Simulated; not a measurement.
Start of a relaxation of TiB2:

```cif
data_structure
_symmetry_space_group_name_H-M 'P6/mmm'
_symmetry_Int_Tables_number 191
_cell_length_a 3.0459
_cell_length_b 3.0459
_cell_length_c 3.2026
_cell_angle_alpha 90.000
_cell_angle_beta 90.000
_cell_angle_gamma 120.000
_cell_volume 25.73
loop_
_atom_site_label
_atom_site_type_symbol
_atom_site_symmetry_multiplicity
_atom_site_Wyckoff_symbol
_atom_site_fract_x
_atom_site_fract_y
_atom_site_fract_z
_atom_site_occupancy
Ti1 Ti 1 a 0.00000 0.00000 0.00000 1
B1 B 2 d 0.33333 0.66667 0.50000 1
```

Method: DFT PBE, scalar-relativistic, plane waves, PAW. Cutoff 420 eV, Gaussian smearing, Γ-centred meshes. Cell and atoms relax first on a coarse mesh, the cell is then made exact in the group found at 0.06 to 0.08 Å, and last on a converged mesh; the steps can't lower the symmetry of their start. No spin polarisation.

A guess keeps its type if space group and coordination stay and the shape of the cell changes little (axis ratios within about 15 %, angles within 6°); the volume may change.

Problem. Does this structure survive the relaxation?

Solution. It keeps its type. The symmetry stays P6/mmm (No. 191). The end has the AlB2 type. The volume per atom stays near 8.6 Å³. The shortest distance goes from 1.76 Å (B–B) to 1.75 Å (B–B). The ratio c/a of the conventional cell changes by a factor of 1.01. Counting neighbours within 15 % of an atom's shortest distance, the start has B 3, Ti 12 and the end B 3, Ti 12.

Energies over the elements count from the elements' standard structures at the same level, with no fitted energy shifts.

Problem. At what energy does it end?

Solution. −1.07 eV/atom. Whether it is stable depends on the other phases of the system, which aren't compared here.

The last run used a 12×12×12 mesh for its 3-atom cell and Gaussian smearing of 0.10 eV. A later test with randomly moved atoms came back to the same energy, though modes that don't fit the test's cell weren't probed.

Wall time of the runs with 3 atoms in the input, where recorded: PBE single point, 3.3 s; PBE cell relaxation (2 runs), 3.2 to 13 s each. They ran on one thread of Arm Neoverse V1. Launch command: `dft run input.yaml --threads 1 --pin off --max-ram 2560MiB --backend cpu --events-out ev --progress --plain --runs-dir out`. This isn't a like-for-like benchmark. The hosts were shared with other jobs. The program was a development build.
